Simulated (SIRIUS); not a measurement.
# PtS (Fm-3m) in SIRIUS: notebook

The runs below take PtS through single point, with PBE.

Everything below comes from runs of SIRIUS 7.10.0. Logs are shortened: lines on timing, memory, paths and dates and some standing lists are left out, and cuts for length are marked. The log counts tension as positive stress, the text compression.

### Step 1. The crystal as given

Symmetry: Fm-3m, No. 225, cubic system. The conventional cell has a = 5.335 Å, b = 5.335 Å, c = 5.335 Å, α = 90.00°, β = 90.00°, γ = 90.00°. Around Pt (site symmetry m-3m) lie 6 S at 2.67 Å. S (site symmetry m-3m) is surrounded by 6 Pt at 2.67 Å.

The cell comes from a database or a generator and needn't be the stable form of this composition.

### Step 2. Single point, PBE

Contents of sirius.json:

```json
{
  "control": {
    "processing_unit": "cpu",
    "verbosity": 2,
    "num_bands_to_print": 20,
    "print_forces": true,
    "print_stress": true
  },
  "parameters": {
    "electronic_structure_method": "pseudopotential",
    "xc_functionals": ["XC_GGA_X_PBE", "XC_GGA_C_PBE"],
    "gk_cutoff": 9.2,
    "pw_cutoff": 18.4,
    "ngridk": [9, 9, 9],
    "shiftk": [0, 0, 0],
    "smearing": "fermi_dirac",
    "smearing_width": 0.0018374661,
    "num_bands": 20,
    "num_mag_dims": 0,
    "num_dft_iter": 100,
    "energy_tol": 1e-08,
    "density_tol": 1e-06
  },
  "iterative_solver": {
    "type": "davidson",
    "min_tolerance": 1e-09,
    "tolerance_scale": [0.1, 0.25]
  },
  "mixer": {
    "type": "anderson",
    "beta": 0.7,
    "max_history": 8
  },
  "settings": {
    "tol_ne": 1e-10,
    "pseudo_grid_cutoff": 6.5
  },
  "unit_cell": {
    "lattice_vectors": [
      [0.0, 0.707106781187, 0.707106781187],
      [0.707106781187, 0.0, 0.707106781187],
      [0.707106781187, 0.707106781187, 0.0]
    ],
    "lattice_vectors_scale": 7.1289646741,
    "atom_coordinate_units": "lattice",
    "atom_types": ["Pt", "S"],
    "atom_files": {
      "Pt": "Pt.json",
      "S": "S.json"
    },
    "atoms": {
      "Pt": [
        [0.5, 0.5, 0.5]
      ],
      "S": [
        [0.0, 0.0, 0.0]
      ]
    }
  }
}
```

Potentials or basis: PseudoDojo 0.5 PBE standard (scalar relativistic).

The run is started by

```bash
upf_to_json Pt.upf
upf_to_json S.upf
OMP_NUM_THREADS=1 sirius.scf --input=sirius.json --output=out.json --task=0
```

Standard output:

```text
[info] SIRIUS version : 7.10.0
[info] number of MPI ranks           : 1
[info] MPI grid                      : 1 1
[info] maximum number of OMP threads : 1
[fft] FFT context for density and potential
[fft] =====================================
[fft]   comm size                             : 1
[fft]   plane wave cutoff                     : 18.4
[fft]   grid size                             : 45 45 45   total : 91125
[fft]   grid limits                           : -22 22   -22 22   -22 22
[fft]   number of G-vectors within the cutoff : 13407
[fft]   local number of G-vectors             : 13407
[fft]   number of G-shells                    : 736
[fft] FFT context for coarse grid
[fft] =====================================
[fft]   comm size                             : 1
[fft]   plane wave cutoff                     : 18.4
[fft]   grid size                             : 45 45 45   total : 91125
[fft]   grid limits                           : -22 22   -22 22   -22 22
[fft]   number of G-vectors within the cutoff : 13407
[fft]   local number of G-vectors             : 13407
[fft]   number of G-shells                    : 736
[unit cell] lattice vectors
[unit cell]   a1 :       0.0000000000      5.0409392639      5.0409392639
[unit cell]   a2 :       5.0409392639      0.0000000000      5.0409392639
[unit cell]   a3 :       5.0409392639      5.0409392639      0.0000000000
[unit cell] reciprocal lattice vectors
[unit cell]   b1 :      -0.6232157321      0.6232157321      0.6232157321
[unit cell]   b2 :       0.6232157321     -0.6232157321      0.6232157321
[unit cell]   b3 :       0.6232157321      0.6232157321     -0.6232157321
[unit cell] unit cell volume :       256.19130751 [a.u.^3]
[unit cell] 1/sqrt(omega)    :         0.06247666
[unit cell] MT volume        :         0.00000000 ( 0.00%)
[unit cell] IT volume        :       256.19130751 (100.00%)
[unit cell] number of atom types : 2
[unit cell] type id : 0 symbol : Pt mt_radius :  13.730000 num_atoms : 1
[unit cell] type id : 1 symbol :  S mt_radius :  11.470000 num_atoms : 1
[unit cell] total number of atoms : 2
[unit cell] number of symmetry classes : 2
[unit cell] number of PAW atoms : 0
[unit cell] atom id  type id  class id             position                      vector_field
[unit cell] ------------------------------------------------------------------------------------------
[unit cell]      0        0        0      0.50000   0.50000   0.50000      0.00000   0.00000   0.00000
[unit cell]      1        1        1      0.00000   0.00000   0.00000      0.00000   0.00000   0.00000
[unit cell] atom id         position (Cartesian, a.u.)
[unit cell] ---------------------------------------------
[unit cell]      0       5.040939    5.040939    5.040939
[unit cell]      1       0.000000    0.000000    0.000000
[unit cell] class id : 0 atom id : 0
[unit cell] class id : 1 atom id : 1
[unit cell] minimum bond length:     5.040939
[unit cell] total number of pseudo wave-functions: 14
[sym] space group number   : 225
[sym] international symbol : Fm-3m
[sym] Hall symbol          : -F 4 2 3
[sym] space group transformation matrix :
[sym]   0.0000  0.5000  0.5000
[sym]   0.5000  0.0000  0.5000
[sym]   0.5000  0.5000  0.0000
[sym] space group origin shift :
[sym]   0.0000  0.0000  0.0000
[sym] number of space group operations  : 48
[sym] number of magnetic group operations : 48
[sym] metric tensor error: 0.0000e+00
[sym] rotation matrix error: 5.5264e-17
[... 271 lines left out ...]
[find] iterative solver converged : false
[find] +------------------------------+
[find] | SCF iteration  10 out of 100|
[find] +------------------------------+
[diagonalize] iterative solver tolerance (occupied, empty): 3.49697e-09 3.49697e-09
[diagonalize] average number of iterations: 3.37143
[diagonalize] Lowest band energies
[diagonalize] ik:    0   -3.149470   -1.464440   -1.464440   -1.464440   -0.075754    0.350068    0.350068    0.351295    0.351295    0.351295    0.382145    0.382145    0.382145    0.481509    0.849399    0.849399    0.849399    0.850318    0.953974    0.976640
[diagonalize] ik:    1   -3.149469   -1.464485   -1.464446   -1.464446   -0.071338    0.326259    0.326259    0.327091    0.354592    0.354592    0.376118    0.411399    0.411399    0.515289    0.793070    0.835237    0.835237    0.884110    0.902760    0.902760
[diagonalize] ik:    2   -3.149467   -1.464600   -1.464464   -1.464464   -0.059171    0.275930    0.298457    0.298457    0.363809    0.363809    0.379836    0.454001    0.454001    0.570039    0.730084    0.783345    0.783345    0.887340    0.887340    0.897806
[diagonalize] ik:    3   -3.149465   -1.464730   -1.464484   -1.464484   -0.043015    0.229225    0.278689    0.278689    0.375345    0.375345    0.389385    0.494402    0.494402    0.596800    0.699774    0.726680    0.726680    0.890657    0.890657    0.916265
[diagonalize] ik:    4   -3.149463   -1.464815   -1.464496   -1.464496   -0.030459    0.200755    0.268534    0.268534    0.383624    0.383624    0.398507    0.522494    0.522494    0.583416    0.689144    0.689144    0.712490    0.895655    0.895655    0.953011
[diagonalize] ...
[diagonalize] ik:   30   -3.149461   -1.464737   -1.464655   -1.464552   -0.028750    0.236061    0.273576    0.278144    0.377315    0.384379    0.396465    0.424327    0.455621    0.600568    0.685701    0.751172    0.768083    0.892432    0.941189    1.021665
[diagonalize] ik:   31   -3.149462   -1.464727   -1.464633   -1.464528   -0.031704    0.229102    0.274030    0.283976    0.376998    0.384976    0.399486    0.411011    0.488470    0.615495    0.668140    0.733834    0.767743    0.869594    0.943679    1.066928
[diagonalize] ik:   32   -3.149461   -1.464766   -1.464612   -1.464587   -0.032931    0.258465    0.293654    0.300484    0.361165    0.387163    0.396404    0.397946    0.421763    0.510025    0.750571    0.777678    0.844347    0.901574    0.961880    0.985960
[diagonalize] ik:   33   -3.149461   -1.464739   -1.464658   -1.464581   -0.029990    0.264033    0.268844    0.289009    0.367879    0.392004    0.400257    0.406538    0.415911    0.555769    0.734584    0.766722    0.793490    0.924624    0.934422    0.995338
[diagonalize] ik:   34   -3.149461   -1.464717   -1.464671   -1.464584   -0.029147    0.252730    0.275359    0.280289    0.383850    0.386896    0.399236    0.399413    0.422033    0.596762    0.717524    0.743880    0.770930    0.917698    0.957206    0.996615
[find] Charges and magnetic moments
[find] --------------------------------------------------------------------------------
[find] total charge          : 24.000000
[find] Energy
[find] --------------------------------------------------------------------------------
[find] valence_eval_sum               :     -10.40332821
[find] <rho|V^{XC}>                   :     -19.95911740
[find] <rho|E^{XC}>                   :     -26.82089778
[find] <mag|B^{XC}>                   :       0.00000000
[find] <rho|V^{H}>                    :      61.56748895
[find] one-electron contribution      :     -52.01169977 (Ha),    -104.02339954 (Ry)
[find] hartree contribution           :      30.78374448
[find] xc contribution                :     -26.82089778
[find] ewald contribution             :     -93.53081594
[find] PAW contribution               :       0.00000000
[find] smearing (-TS)                 :      -0.00030507
[find] SCF correction                 :       0.00000124
[find] Total energy                   :    -141.57966777 (Ha),    -283.15933554 (Ry)
[find] Free energy (E-TS)             :    -141.57997284 (Ha),    -283.15994568 (Ry)
[find] band gap (eV)                  :       0.00000000
[find] Efermi                         :       0.44737547
[find] iteration : 10, RMS : 2.224298811177e-08, energy difference : -1.704734131636e-09
[find] Hartree energy of density residual : 3.376886385251e-14
[find] bands are converged : true
[find] iterative solver converged : true
[find] converged after 11 SCF iterations!
[find] Charges and magnetic moments
[find] --------------------------------------------------------------------------------
[find] total charge          : 24.000000
[find] Energy
[find] --------------------------------------------------------------------------------
[find] valence_eval_sum               :     -10.40332821
[find] <rho|V^{XC}>                   :     -19.95911740
[find] <rho|E^{XC}>                   :     -26.82089778
[find] <mag|B^{XC}>                   :       0.00000000
[find] <rho|V^{H}>                    :      61.56748895
[find] one-electron contribution      :     -52.01169977 (Ha),    -104.02339954 (Ry)
[find] hartree contribution           :      30.78374448
[find] xc contribution                :     -26.82089778
[find] ewald contribution             :     -93.53081594
[find] PAW contribution               :       0.00000000
[find] smearing (-TS)                 :      -0.00030507
[find] SCF correction                 :       0.00000124
[find] Total energy                   :    -141.57966777 (Ha),    -283.15933554 (Ry)
[find] Free energy (E-TS)             :    -141.57997284 (Ha),    -283.15994568 (Ry)
[find] band gap (eV)                  :       0.00000000
[find] Efermi                         :       0.44737547
[ground_state] === stress tensor components [kbar] ===
[ground_state] === stress_kin ===
[ground_state] -31444.766941   -0.000000    0.000000
[ground_state]    -0.000000-31444.766941    0.000000
[ground_state]     0.000000    0.000000-31444.766941
[ground_state] === stress_har ===
[ground_state] -11784.018245   -0.000000    0.000000
[ground_state]    -0.000000-11784.018245    0.000000
[ground_state]     0.000000    0.000000-11784.018245
[ground_state] === stress_ewald ===
[ground_state] 35803.598952    0.000000    0.000000
[ground_state]     0.00000035803.598952   -0.000000
[ground_state]     0.000000   -0.00000035803.598952
[ground_state] === stress_vloc ===
[ground_state] 15798.771747    0.000000    0.000000
[ground_state]     0.00000015798.771747   -0.000000
[ground_state]     0.000000   -0.00000015798.771747
[ground_state] === stress_xc ===
[ground_state] -7616.741594   -0.000000    0.000000
[ground_state]    -0.000000-7616.741594    0.000000
[ground_state]     0.000000    0.000000-7616.741594
[ground_state] === stress_core ===
[ground_state] 15071.079507    0.000000   -0.000000
[ground_state]     0.00000015071.079507   -0.000000
[ground_state]    -0.000000   -0.00000015071.079507
[ground_state] === stress_nonloc ===
[ground_state] -15665.246719   -0.000000   -0.000000
[ground_state]    -0.000000-15665.246719    0.000000
[ground_state]    -0.000000    0.000000-15665.246719
[ground_state] === stress_us_nl ===
[ground_state] -15665.246719   -0.000000   -0.000000
[ground_state]    -0.000000-15665.246719    0.000000
[ground_state]    -0.000000    0.000000-15665.246719
[ground_state] === stress_total ===
[ground_state]   162.676708    0.000000    0.000000
[ground_state]     0.000000  162.676708   -0.000000
[ground_state]     0.000000   -0.000000  162.676708
[ground_state] ==== total Forces in Ha/bohr =====
[ground_state] atom:    0, force:       0.0000000      0.0000000      0.0000000
[ground_state] atom:    1, force:       0.0000000      0.0000000      0.0000000
[ground_state] ==== ultrasoft contribution from Qij =====
[ground_state] atom:    0, force:       0.0000000      0.0000000      0.0000000
[ground_state] atom:    1, force:       0.0000000      0.0000000      0.0000000
[ground_state] ==== non-local contribution from Beta-projector =====
[ground_state] atom:    0, force:       0.0000000      0.0000000      0.0000000
[ground_state] atom:    1, force:       0.0000000      0.0000000      0.0000000
[ground_state] ==== contribution from local potential =====
[ground_state] atom:    0, force:       0.0000000      0.0000000      0.0000000
[ground_state] atom:    1, force:       0.0000000      0.0000000      0.0000000
[ground_state] ==== contribution from core density =====
[ground_state] atom:    0, force:       0.0000000      0.0000000      0.0000000
[ground_state] atom:    1, force:       0.0000000      0.0000000      0.0000000
[ground_state] ==== Ewald forces from ions =====
[ground_state] atom:    0, force:       0.0000000      0.0000000      0.0000000
[ground_state] atom:    1, force:       0.0000000      0.0000000      0.0000000
[~DFT_ground_state] local op. applied: 18720
[~DFT_ground_state] evp. work count: 3755.92
[~DFT_ground_state] number of iterative solver steps: 1375
```

It took 68 s on 1 thread of Arm Neoverse V1, shared host; peak memory 0.47 GiB.

What came out:

```
Free energy            : -3852.5873 eV
Pressure               : -16.3 GPa
Band gap on the k mesh : none (metal or under the smearing width)
```

### Step 3. Single point, PBE

sirius.json is that of step 2.

Potentials or basis: SPMS 1.0 PBE (norm-conserving).

The run is started by

```bash
upf_to_json 78_Pt_18_2.2_2.4_pbe_n_v1.0.upf
upf_to_json 16_S_6_1.8_1.9_pbe_n_v1.0.upf
OMP_NUM_THREADS=1 sirius.scf --input=sirius.json --output=out.json --task=0
```

It took 67 s on 1 thread of Arm Neoverse V1, shared host; peak memory 0.48 GiB.

Results (log left out):

```yaml
Free_energy: -3817.8514 eV
Pressure: -16.3 GPa
Band_gap_on_the_k_mesh: none (metal or under the smearing width)
```

Spin-orbit coupling is left out, which matters for the levels of Pt.
